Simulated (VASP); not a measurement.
Input of a VASP 6.6.1 run:

Contents of INCAR:

```
SYSTEM = TePt
ALGO = Normal ; EDIFF = 1E-7
ENCUT = 520 ; GGA = PE
ISIF = 2 ; ISMEAR = -1
LASPH = .True. ; LCHARG = .True.
LELF = .True. ; LREAL = .False.
LVHAR = .True. ; LWAVE = .False.
NBANDS = 15 ; NELM = 80
PREC = Accurate ; SIGMA = 0.05
```

Contents of KPOINTS:

```
k-points
0
Gamma
  8 8 7
  0 0 0
```

File POSCAR:

```
TePt
1.0
    3.9548758500      0.0000000000      0.0000000000
   -1.9774379300      3.4250229600      0.0000000000
    0.0000000000      0.0000000000      3.8597628900
Pt Te
1 1
Direct
    0.0085090000      0.0033000000     -0.0137050000
    0.6513250000      0.3293910000      0.5054590000
```

Potentials or basis: VASP PAW PBE potentials, release 64 (Pt, Te).

The run is started by

```console
$ cat potpaw_PBE.64/Pt/POTCAR potpaw_PBE.64/Te/POTCAR > POTCAR
$ mpirun -np 1 vasp_std > vasp.out
```

Problem. Estimate the band gap on the k mesh.

Solution. None (metal or under the smearing width).

Problem. Predict the largest force.

Solution. 0.171 eV/Å.

Problem. Estimate the pressure.

Solution. -11.5 GPa.

Stress tensor (GPa, compression positive):
```
 -9.95  -0.65  -0.19
 -0.65  -9.65  -0.08
 -0.19  -0.08 -14.87
```

Spin-orbit coupling is left out, which matters for the levels of Pt, Te.

Cost: the PBE single point behind this (2 atoms in its input) took 2.5 min of wall time on one MPI rank of Intel Xeon Platinum 8259CL (Skylake/Cascade Lake). The host was shared with other jobs, which can slow a run.
